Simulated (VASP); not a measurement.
# SrO: relaxed cell and band gap

SrO, Fm-3m (no. 225), 2 atoms in the cell. RSHXLDA; PAW potentials Sr_sv, O (LDA set).

## Input

INCAR.step1:
```
SYSTEM = SrO
  PREC = Accurate
  ENCUT = 550
  EDIFF = 1E-5
  ISMEAR = 0
  SIGMA = 0.02
  LREAL = .False.
  LASPH = .True.
  GGA_COMPAT = .False.
  ALGO = Normal
  NELM = 150
  ISIF = 2
  LWAVE = .True.
  LCHARG = .False.
  GGA = PE
  KPAR = 4
```

INCAR.step2:
```
SYSTEM = SrO
  PREC = Accurate
  ENCUT = 550
  EDIFF = 1E-7
  ISMEAR = 0
  SIGMA = 0.02
  LREAL = .False.
  LASPH = .True.
  GGA_COMPAT = .False.
  ALGO = Normal
  NELM = 150
  ISIF = 3
  LWAVE = .False.
  LCHARG = .False.
  GGA = CA
  LHFCALC = .True.
  LRHFCALC = .True.
  HFSCREEN = 0.75
  ALDAC = 1.0
  PRECFOCK = Normal
  IBRION = 2
  EDIFFG = -0.005
  NSW = 60
  ISTART = 1
  KPAR = 4
```

INCAR.step3, as INCAR.step2 but for:
```
- NSW = 60
- ISTART = 1
+ NSW = 40
```

INCAR.step4, as INCAR.step3 but for:
```
- ISIF = 3
- IBRION = 2
- EDIFFG = -0.005
- NSW = 40
+ ISIF = 2
+ NBANDS = 15
+ HFRCUT = -1
```

KPOINTS:
```
k-points
0
Gamma
  6 6 6
```

KPOINTS_OPT:
```
path GXWKGLUWLK,UX
3
line-mode
reciprocal
 0.0000000000  0.0000000000  0.0000000000  G
 0.5000000000  0.0000000000  0.5000000000  X

 0.5000000000  0.0000000000  0.5000000000  X
 0.5000000000  0.2500000000  0.7500000000  W

 0.5000000000  0.2500000000  0.7500000000  W
 0.3750000000  0.3750000000  0.7500000000  K

 0.3750000000  0.3750000000  0.7500000000  K
 0.0000000000  0.0000000000  0.0000000000  G

 0.0000000000  0.0000000000  0.0000000000  G
 0.5000000000  0.5000000000  0.5000000000  L

 0.5000000000  0.5000000000  0.5000000000  L
 0.6250000000  0.2500000000  0.6250000000  U

 0.6250000000  0.2500000000  0.6250000000  U
 0.5000000000  0.2500000000  0.7500000000  W

 0.5000000000  0.2500000000  0.7500000000  W
 0.5000000000  0.5000000000  0.5000000000  L

 0.5000000000  0.5000000000  0.5000000000  L
 0.3750000000  0.3750000000  0.7500000000  K

 0.6250000000  0.2500000000  0.6250000000  U
 0.5000000000  0.0000000000  0.5000000000  X
```

POSCAR.step1:
```
SrO
1.0
    0.0000000000      2.5663000000      2.5663000000
    2.5663000000      0.0000000000      2.5663000000
    2.5663000000      2.5663000000      0.0000000000
Sr O
1 1
Direct
    0.5000000000      0.5000000000      0.5000000000
    0.0000000000      0.0000000000      0.0000000000
```

Commands (each step's output is kept before the next begins):
```
cat potpaw_LDA.64/Sr_sv/POTCAR potpaw_LDA.64/O/POTCAR > POTCAR
cp INCAR.step1 INCAR
cp POSCAR.step1 POSCAR
mpirun -np 4 vasp_std > vasp.out
cp INCAR.step2 INCAR
mpirun -np 4 vasp_std > vasp.out
cp CONTCAR POSCAR
rm WAVECAR CHG
cp INCAR.step3 INCAR
mpirun -np 4 vasp_std > vasp.out
cp CONTCAR POSCAR
rm WAVECAR CHG
cp INCAR.step4 INCAR
mpirun -np 4 vasp_std > vasp.out
```

## Result

- Volume (Å³/atom): 17.20
- Change from the starting volume (fraction): 0.018
- Gap, path and mesh (eV): 10.34

Cell before and after relaxation:

|  | a (Å) | b (Å) | c (Å) | α (°) | β (°) | γ (°) |
|---|---|---|---|---|---|---|
| start | 3.629 | 3.629 | 3.629 | 60.00 | 60.00 | 60.00 |
| relaxed | 3.651 | 3.651 | 3.651 | 60.00 | 60.00 | 60.00 |

VASP 6.6.1 took 5593 s on 4 cores (Intel Xeon Platinum 8259CL @ 2.50GHz (Skylake/Cascade Lake)), a shared host.
